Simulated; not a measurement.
Y started on an Al site next to Y started on an Al site in zincblende AlN, 64 atoms, charge 0

All numbers come from an electronic-structure code (PAW, plane waves, no spin–orbit coupling) at the single k point (¼, ¼, ¼) without its symmetry partners. The atoms were relaxed with PBEsol in a fixed cell; other functionals are single points on those atoms unless said otherwise. The valence top and gap of the host come from its small cell on a dense mesh, with the band extrema sought between the mesh points, lined up by the mean potential, PBEsol gap 3.19 eV, HSE06 gap 4.55 eV, r²SCAN gap 3.94 eV.

Cell: a = 8.755 Å, b = 8.755 Å, c = 8.755 Å, α = 90.00°, β = 90.00°, γ = 90.00°.

Nearest atoms after relaxation, from the placed atom (for vacancies from the middle of the vacant sites): N at 2.13 Å, N at 2.13 Å, N at 2.15 Å, N at 2.15 Å, Al at 3.09 Å, Al at 3.12 Å, Al at 3.12 Å, Al at 3.16 Å.

Chemical potentials μ are those of reference phases of the elements at zero temperature by the same functional (the usual solids, diamond for C, grey Sn, and the molecules H2, N2, O2, F2, Cl2, Br2 and S8).

```tsv
functional	E(defect) − E(host) − Σ nμ + q·E_VBM (eV)	monopole (eV)	alignment (eV)	formation energy at E_F = VBM (eV)	moment (μB)	wall time, shared host
PBEsol	3.20	0.00	0.00	3.20	0 (no spin)	15 s on 8 threads of Gold 6455B (relaxation)
HSE06	3.47	0.00	0.00	3.47	0 (no spin)	54 s on 8 threads of Gold 6455B
r²SCAN	3.57	0.00	0.00	3.57	0 (no spin)	9.5 s on 8 threads of Gold 6455B
```

HSE06 one-electron levels near the gap (the ten most localised at most), from the host's valence top:

```tsv
level (eV)	spin	filling	atoms sharing it	element of the atom with most weight
-0.24	both	2.00	28.6	spread
-0.21	both	2.00	33.0	spread
-0.17	both	2.00	34.3	spread
-0.14	both	2.00	20.8	spread
-0.03	both	2.00	33.5	spread
0.17	both	2.00	7.3	N
0.24	both	2.00	14.4	N
0.26	both	2.00	7.5	N
0.38	both	2.00	9.4	N
0.38	both	2.00	17.5	N
```

r²SCAN one-electron levels near the gap (the ten most localised at most), from the host's valence top:

| level (eV) | spin | filling | atoms sharing it | element of the atom with most weight |
| --- | --- | --- | --- | --- |
| -0.24 | both | 2.00 | 20.8 | spread |
| -0.19 | both | 2.00 | 30.6 | spread |
| -0.18 | both | 2.00 | 32.8 | spread |
| -0.09 | both | 2.00 | 24.6 | spread |
| 0.00 | both | 2.00 | 28.3 | spread |
| 0.24 | both | 2.00 | 7.2 | N |
| 0.30 | both | 2.00 | 13.5 | N |
| 0.32 | both | 2.00 | 7.3 | N |
| 0.44 | both | 2.00 | 9.0 | N |
| 0.44 | both | 2.00 | 16.4 | N |

All elements are taken at their own reference at once; growth conditions shift these energies, within the limits that competing phases set.

One k point and a cell of this size can leave errors of several tenths of an eV in such numbers.

Hardware used for the timed runs behind this: 8 threads of Intel Xeon Gold 6455B. The machines were shared with other jobs. The program was a development build.
